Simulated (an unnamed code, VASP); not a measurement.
## Two plane-wave programs on PtS

```
Pt S
1.0
     0.00000    2.70572    2.70572
     2.70572    0.00000    2.70572
     2.70572    2.70572    0.00000
Pt S
1 1
Cartesian
  0.0000 0.0000 0.0000
  1.3529 1.3529 1.3529
```

Alike in both runs: task relaxation of cell and atoms; functional PBE; k mesh 12 × 12 × 12; occupations fermi-dirac, width 0.03 eV; no spin polarisation.

```csv
,VASP,unnamed code
version,VASP 6.6.1,unnamed code
potentials or method,"VASP PAW PBE potentials, release 64 (Pt, S)","PAW with the unnamed code's default frozen-core files, scalar-relativistic"
plane-wave cutoff (eV),600,420
valence electrons in the cell,16,24
```

The unnamed code gave:

- relaxed volume (Å³/atom): 19.85
- relaxed cell length with the largest relative difference (Å): 3.829

**Question.** Estimate VASP's values.

**Answer.** Relaxed volume (Å³/atom): 19.83; relaxed cell length with the largest relative difference (Å): 3.828.

The two sets of potentials don't hold the same shells in valence.

Spin-orbit coupling is left out, which matters for the levels of Pt.
